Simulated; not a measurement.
# TePd (Pm-3m): a series of runs, part 2 of 2

Earlier steps stand in the parts before.

## 5. Projected density of states, LDA+U

input.yaml reads:

```yaml
crystal:
  lattice:
    - [3.63109312, 0.0, 0.0]
    - [0.0, 3.63109312, 0.0]
    - [0.0, 0.0, 3.63109312]
  atoms:
    - { symbol: Pd, position: [0.0, 0.0, 0.0] }
    - { symbol: Te, position: [0.5, 0.5, 0.5] }
hamiltonian:
  xc: lda
  pseudopotentials: { kind: paw }
  hubbard: { sites: [{ species: Pd, l: d, u_eff: 3.0 }] }
kpoints:
  mp_grid: { grid: [7, 7, 7] }
scf:
  occupations: { method: fermi_dirac, width: 0.05 }
  n_extra_bands: 6
output:
  forces: true
  stress: true
  eigenvalues: true
  dos: { projected: true, de: 0.05, nscf_kmesh: { grid: [11, 11, 11] } }
  write_density: true
  write_potential: true
  elf: true
  volumetric_format: npy
```

Potentials or basis: built-in PAW.

On the command line:

```bash
> dft run input.yaml --threads 2 --pin off --max-ram 5632MiB --backend cpu --events-out ev --progress --plain --runs-dir out
```

What it wrote:

```text
Warning: RAYON_NUM_THREADS=2 ignored (pool sized by the plan → 2); use --threads N
Pd: projections on atomic orbitals take those of the free atom [Ar 3d10] 4s2 4p6 4d10, of charge +0.00 (hamiltonian.pseudopotentials.projection_atoms); the dataset's partial waves leave at most 1.0e-5 of an orbital's norm unspanned inside its sphere
Te: projections on atomic orbitals take those of the free atom [Kr] 4d10 5s2 5p4, of charge +0.00 (hamiltonian.pseudopotentials.projection_atoms); the dataset's partial waves leave at most 7.8e-6 of an orbital's norm unspanned inside its sphere
scf.n_extra_bands = 6 over 17 filled bands (N_el = 34.0): the run solves 23 bands
Engine: dft, x86_64-unknown-linux-gnu
Pseudopotentials: kind: paw
Pseudopotential: Pd, paw, valence charge 18, recommended cutoff 420 eV (normal), Pd.paw
Pseudopotential: Te, paw, valence charge 16, recommended cutoff 420 eV (normal), Te.paw
Functional definition: SPW92
  exchange = slater_x
  correlation = pw_c
Crystal: 2 atoms, lattice volume = 47.875 Å³
Basis set: ecut = 420 eV, 925 PW (Γ)
Bands: 23, of which v1, the nominal top of the filled ones, is band 17 counted from 1 (16 counted from 0)
Symmetry: 48 space group operations
Space group: Pm-3m (ITA 221), of the structure as read, at distance tolerance 3.6e-5 Å
k-points: 20 of 343
Non-local potential: Pd, projectors of the file, l = 0: 2, l = 1: 2, l = 2: 2, l = 3: 1
Non-local potential: Te, projectors of the file, l = 0: 2, l = 1: 2, l = 2: 2, l = 3: 2
PAW form: soft (Blöchl's): semilocal exchange-correlation on the pseudo side does not see the compensation charge
PAW frozen core: Pd, regenerated for the run's functional, and the local potential with it (the file was generated under x = pbe(κ = 0.804, μ = 0.2195149727645171), c = pbe(β = 0.06672455060314922))
PAW frozen core: Te, regenerated for the run's functional, and the local potential with it (the file was generated under x = pbe(κ = 0.804, μ = 0.2195149727645171), c = pbe(β = 0.06672455060314922))
PAW one-centre angular grid: Pd, 590 points (default); XC on 64 Gauss nodes
PAW one-centre angular grid: Te, 590 points (default); XC on 64 Gauss nodes
Initial density: superposition of atomic densities (chi_scale 0.1, normalization cell, long waves kept (reshape's long-wave potential 0.00 eV rms))
Initial wavefunctions: pseudopotential atomic-orbital guess
Functional: x = slater, c = lda
SCF iter   1: F=—  HF=-13671.917221 eV  |F-HF|=—  |Δ(HF+E_count)|=         —  Δρ=1.04e-1  dr2=7.82e0  ethr=3.10e-3  ⟨swp⟩=5.3  Hψ=2099  notcnv=0  defer=3
preconditioner: auto → Resta (q_TF=auto, 2.577 Å⁻¹)  ε∞=6.1  [insulator: Δε(μ)=0.201 eV  Ē_g=9.488 eV  σ=0.050 eV  W_gap=0.63  n_scr=18 (ndim 8)  ℏωp=21.5 eV  f_vac=0.000  D(μ)=0.87/eV (n_scr^D=6)  ε∞_Penn≈6.1]
SCF iter   2: F=—  HF=-13670.796316 eV  |F-HF|=—  |Δ(HF+E_count)|=    1.12e0  Δρ=4.44e-2  dr2=8.41e-1  ethr=3.10e-3  ⟨swp⟩=3.0  Hψ=1140  notcnv=0  defer=18
SCF iter   3: F=—  HF=-13670.625475 eV  |F-HF|=—  |Δ(HF+E_count)|=   1.71e-1  Δρ=1.25e-2  dr2=4.64e-2  ethr=2.47e-3  ⟨swp⟩=2.3  Hψ=849  notcnv=0  defer=19
SCF iter   4: F=—  HF=-13670.613962 eV  |F-HF|=—  |Δ(HF+E_count)|=   1.15e-2  Δρ=2.51e-3  dr2=4.23e-3  ethr=1.37e-4  ⟨swp⟩=2.0  Hψ=861  notcnv=0  defer=19
SCF iter   5: F=—  HF=-13670.613194 eV  |F-HF|=—  |Δ(HF+E_count)|=   7.68e-4  Δρ=4.41e-4  dr2=5.18e-5  ethr=1.25e-5  ⟨swp⟩=2.0  Hψ=520  notcnv=0  defer=19
SCF iter   6: F=—  HF=-13670.613197 eV  |F-HF|=—  |Δ(HF+E_count)|=   2.56e-6  Δρ=1.07e-4  dr2=3.33e-6  ethr=1.52e-7  ⟨swp⟩=2.2  Hψ=686  notcnv=0  defer=19
SCF iter   7: F=—  HF=-13670.613197 eV  |F-HF|=—  |Δ(HF+E_count)|=   5.37e-7  Δρ=1.88e-5  dr2=1.28e-7  ethr=9.79e-9  ⟨swp⟩=2.2  Hψ=605  notcnv=0  defer=19
SCF iter   8: F=-13670.613197 eV  HF=-13670.613197 eV  |F-HF|=1.36e-8  |Δ(HF+E_count)|=   3.06e-8  Δρ=4.91e-6  dr2=1.62e-8  ethr=2.94e-10  ⟨swp⟩=13.4  Hψ=3101  notcnv=0
SCF 1 converged in 8 iterations: F = -13670.613197 eV  dr2 = 1.62e-8
NSCF: frozen V_eff on 56 k-points
SCF converged after 8 iterations
Free energy (F): -13670.613197 eV
Harris-Foulkes:  -13670.613197 eV  (|F-HF|=1.36e-8)
Internal energy: -13670.602301 eV  (E = F + TS)
E sigma→0 (E₀):  -13670.607749 eV
Entropy (-TS):   -0.010896 eV (-5.448 meV/atom)
Fermi energy:    12.074431 eV
--- Per-component energies (eV) ---
  E_band       = -488.381003
  E_kinetic    = 693.058147
  E_local      = -3308.724066  (includes V_loc(G=0)·N_el)
  E_nonlocal   = -79.499518
  E_hartree    = 1624.234745
  E_xc         = -288.478337
  E_vxc        = -312.203908  (∫ρ·V_xc dr)
  E_hubbard    = 0.672745  (on-site DFT+U / exact-exchange correction)
  E_vhub       = -12.932008  (the Hubbard potential's part of the band-sum identity)
  E_paw        = -8134.326927  (= ΣΔE_a)
  E_vpaw       = -716.542416  (= ΣTr[D̂ρ^β])
  E_aug_tail   = 0.000001  (compensation charges beyond the density's cutoff)
  E_ewald      = -4178.898487
  E_core_change = 1.359395  (= ΣΔE_core)
  E_smearing   = -0.010896  (= −TS)
  E_closure    = -0.000000  (closes the sum)
  Σ components = -13670.613197   (vs F -13670.613197, Δ=0.00e0)
--- Forces (eV/Å), atoms counted from 1 ---
  atom   1  Pd    -0.00000000     0.00000000    -0.00000000
  atom   2  Te     0.00000000    -0.00000000    -0.00000000
  max |Σ_I F_I| component: 8.48e-30 eV/Å
--- Stress (GPa, compression-positive) ---
      -16.365261       0.000000       0.000000
        0.000000     -16.365261      -0.000000
        0.000000      -0.000000     -16.365261
  P = ⅓ Tr σ = -16.3653 GPa (-163.653 kbar)
--- Band table (eV; the first three rows and the last of 20) ---
  k-point 0: bands = ["-70.9224", "-36.7472", "-36.7472", "-36.7472", "-25.3619", "-25.3619", "-25.3450", "-25.3450", "-25.3450", "-0.6845", "8.2918", "8.2918", "9.5081", "9.5081", "9.5081", "11.3728", "11.3728", "11.3728", "13.5263", "18.7435", "18.7435", "24.4775", "24.4775"]
  k-point 1: bands = ["-70.9224", "-36.7488", "-36.7471", "-36.7471", "-25.3618", "-25.3594", "-25.3455", "-25.3455", "-25.3449", "-0.5282", "8.1425", "8.3317", "9.2444", "9.2444", "9.5156", "10.2726", "11.8164", "11.8164", "14.5580", "18.6695", "19.6043", "23.0405", "23.0405"]
  k-point 2: bands = ["-70.9225", "-36.7523", "-36.7469", "-36.7469", "-25.3615", "-25.3537", "-25.3466", "-25.3466", "-25.3447", "-0.1226", "7.1254", "8.4238", "8.8403", "8.8403", "9.5326", "9.8050", "12.7103", "12.7103", "15.5958", "18.4890", "20.2099", "20.9613", "20.9613"]
  k-point 19: bands = ["-70.9217", "-36.7536", "-36.7536", "-36.7536", "-25.3505", "-25.3504", "-25.3504", "-25.3425", "-25.3425", "1.8062", "6.9583", "6.9583", "7.2511", "9.7073", "9.7073", "11.2901", "12.0306", "12.0306", "14.5721", "14.9972", "14.9972", "17.3931", "28.0750"]
Occupation matrices written to <dir>
```

dos.tsv:

```text
# E-E_F[eV]	g_bin_mean(E)[states/eV]	N(E)
# format = dft-dos/2
# fermi_ev = 12.008325
# fermi_mp_grid = 11 11 11
# fermi_mp_shift = 0 0 0
# nscf_kmesh_grid = 11 11 11
# nscf_kmesh_shift = 0 0 0
# tetrahedron_fermi_ev = 12.027252
# g_bin_mean(E): the states in a bin one row spacing wide, centred on E, divided by that spacing. States that the method places at a single energy (under output.dos.method: tetrahedron, those of a tetrahedron whose four corners have one energy) are counted whole in the row whose bin holds that energy (on the edge of two bins, in the lower row). The sum of g_bin_mean over a run of rows, times the row spacing, is the number of states from half a spacing under the first of them to half a spacing over the last (a plain sum, not the trapezoid rule).
-83.431047	0.000000e0	0.000000e0
-83.381047	0.000000e0	0.000000e0
-83.331047	0.000000e0	0.000000e0
-83.281047	0.000000e0	0.000000e0
-83.231047	0.000000e0	0.000000e0
-83.181047	0.000000e0	0.000000e0
[... 2009 lines left out ...]
17.318953	0.000000e0	4.600000e1
17.368953	0.000000e0	4.600000e1
```

rho_z.tsv:

```text
# z_ang	rho[e/angstrom^3]
# format = dft-planar-average/11
# lattice	3.631093120	0.000000000	0.000000000
# lattice	0.000000000	3.631093120	0.000000000
# lattice	0.000000000	0.000000000	3.631093120
# sites	2
# site	46	0.000000000	0.000000000	0.000000000
# site	52	1.815546560	1.815546560	1.815546560
0.000000	1.319646e0
0.145244	1.249442e0
0.290487	1.056496e0
0.435731	7.910980e-1
0.580975	5.325365e-1
0.726219	3.574638e-1
[... 17 lines left out ...]
3.340606	1.056496e0
3.485849	1.249442e0
```

Wall time 3.8 s (2 threads of Intel Xeon Platinum 8259CL at 2.50GHz (Skylake/Cascade Lake), shared host); peak memory 0.38 GiB.

What came out:

```
Free energy                          : -13670.6132 eV
Pressure                             : -16.4 GPa
Band gap on the k mesh               : none (metal or under the smearing width)
Density of states at the Fermi level : 0.90 states/eV per cell
```

Levels at points of the mesh, in eV from the Fermi level:
| k point | band 15 | band 16 | band 17 | band 18 | band 19 | band 20 |
| --- | --- | --- | --- | --- | --- | --- |
| (0.00, 0.00, 0.00) | -2.57 | -0.70 | -0.70 | -0.70 | 1.45 | 6.67 |

States per cell in windows of 0.5 eV (zero at the Fermi level; states under -8 eV left out):
```csv
from (eV),total,Pd 4d,Te 5p,Te 5s
-8.0,0.00,0.00,0.00,0.00
-7.5,0.00,0.00,0.00,0.00
-7.0,0.00,0.00,0.00,0.00
-6.5,0.01,0.00,0.01,0.00
-6.0,0.19,0.04,0.15,0.00
-5.5,0.53,0.15,0.37,0.00
-5.0,1.30,0.49,0.78,0.01
-4.5,0.98,0.47,0.49,0.01
-4.0,1.17,0.87,0.29,0.01
-3.5,2.83,2.43,0.35,0.02
-3.0,2.83,2.64,0.14,0.02
-2.5,1.74,1.31,0.35,0.05
-2.0,0.92,0.52,0.33,0.03
-1.5,0.69,0.29,0.36,0.01
-1.0,0.47,0.14,0.30,0.01
-0.5,0.37,0.09,0.27,0.00
0.0,0.75,0.20,0.53,0.00
0.5,0.88,0.15,0.72,0.00
1.0,0.41,0.05,0.29,0.00
1.5,0.18,0.01,0.00,0.00
2.0,0.29,0.01,0.01,0.00
2.5,0.31,0.01,0.01,0.00
3.0,0.32,0.00,0.01,0.00
3.5,0.36,0.00,0.01,0.00
4.0,0.55,0.01,0.03,0.00
4.5,0.31,0.00,0.01,0.00
5.0,0.20,0.00,0.00,0.00
5.5,0.39,0.00,0.01,0.00
6.0,0.77,0.00,0.01,0.00
6.5,0.85,0.00,0.01,0.00
7.0,0.71,0.00,0.01,0.00
7.5,0.64,0.00,0.01,0.00
```

Eigenvalues of the final occupation matrices:
```tsv
site	spin	trace	eigenvalues
site 1	1	4.76	0.93 0.93 0.93 0.99 0.99
```

Caveat: U without spin polarisation on a metal has little footing; the PAW data sets come from PBE, with cores solved anew for the run's functional, which leaves a small shift of forces and pressure; the U is typed as a test and isn't derived for this compound; the density of states is complete only up to the lowest level of the last band computed.

## 6. Summary

| level | U | hubbard projectors | double counting | gap on the mesh (eV) | pressure (GPa) |
| --- | --- | --- | --- | --- | --- |
| LDA | - | - | - | none | -16.6 |
| LDA+U | Pd d U = 1 eV | ortho-atomic (the default) | fll (the default) | none | -16.6 |
| LDA+U | Pd d U = 2 eV | ortho-atomic (the default) | fll (the default) | none | -16.5 |
| LDA+U | Pd d U = 3 eV | ortho-atomic (the default) | fll (the default) | none | -16.4 |

Alike in all rows: task projected density of states; potentials or basis built-in PAW; no spin polarisation; cell as given; k mesh 7 × 7 × 7; cutoff (eV) 420; smearing fermi-dirac 0.05 eV.

Every run on the cell as given and a fine mesh finds a metal.

Caveats: the PAW data sets come from PBE, with cores solved anew for the run's functional, which leaves a small shift of forces and pressure; the density of states is complete only up to the lowest level of the last band computed; U without spin polarisation on a metal has little footing (some runs); the U is typed as a test and isn't derived for this compound (some runs).

Absolute energies hang on the potentials; compare differences alone.
